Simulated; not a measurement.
Two free-standing sheets computed with an electronic-structure code: LiF (honeycomb monolayer, relaxed with r2SCAN, a = 3.086 Å); ZnO (honeycomb monolayer, relaxed with r2SCAN, a = 3.241 Å). Levels count from the vacuum; they are Kohn-Sham or hybrid levels of free sheets, without interface dipoles, strain from stacking or quasiparticle shifts. Computed values alone, no measurements; non-magnetic cells, some hypothetical.

```
 level  LiF valence top (eV)  LiF conduction bottom (eV)  ZnO valence top (eV)  ZnO conduction bottom (eV)
   PBE                 -7.90                       -1.10                 -5.06                       -3.40
r2SCAN                 -8.36                       -0.65                 -5.20                       -3.15
 HSE06                 -9.46                       -0.81                 -6.00                       -2.69
  PBE0                 -9.87                       -0.54                 -6.40                       -2.36
```

**Question.** Work out the band offsets of the pair with HSE06.

**Answer.** Valence offset: -6.00 − (-9.46) = 3.46 eV, with ZnO on top. Conduction offset: |-0.81 − (-2.69)| = 1.88 eV, with ZnO lower.

**Question.** Which type of alignment is that, and where do carriers collect?

**Answer.** Type I: both edges of ZnO lie inside the gap of LiF, so electrons and holes collect in ZnO. All levels in the table give this type.

**Question.** What is the lattice mismatch?

**Answer.** (3.241 − 3.086)/3.086 = +5.0 %, so a stack forms a moiré pattern or strains both layers.

**Question.** Do the edges of ZnO straddle the water redox levels at pH 0, −4.44 and −5.67 eV?

**Answer.** The conduction bottom, -2.69 eV, lies 1.75 eV above H⁺/H₂, and the valence top, -6.00 eV, 0.33 eV below O₂/H₂O: yes, before overpotentials and solvation.

The meshes of the hybrids are coarse, so their gaps aren't converged to the digits shown.

Timing: 12 timed runs behind this (inputs of 2 atoms) took 2.5 to 24 s of wall time each (median 7.2 s), on 2 threads of AMD EPYC 7R13 (Zen 3), plus one NVIDIA H100 GPU for 8 of the runs. For example: PBE band structure (2 runs), 2.5 to 3.8 s each on 2 threads; r2SCAN relaxation (2 runs), 4.2 to 7.5 s each on one NVIDIA H100 GPU, with 2 threads; PBE relaxation (2 runs), 6.8 to 20 s each on one NVIDIA H100 GPU, with 2 threads; PBE0 single point (2 runs), 21 to 24 s each on one NVIDIA H100 GPU, with 2 threads. Each time covers all that its run computed. The hosts were shared, and the program was a development build.
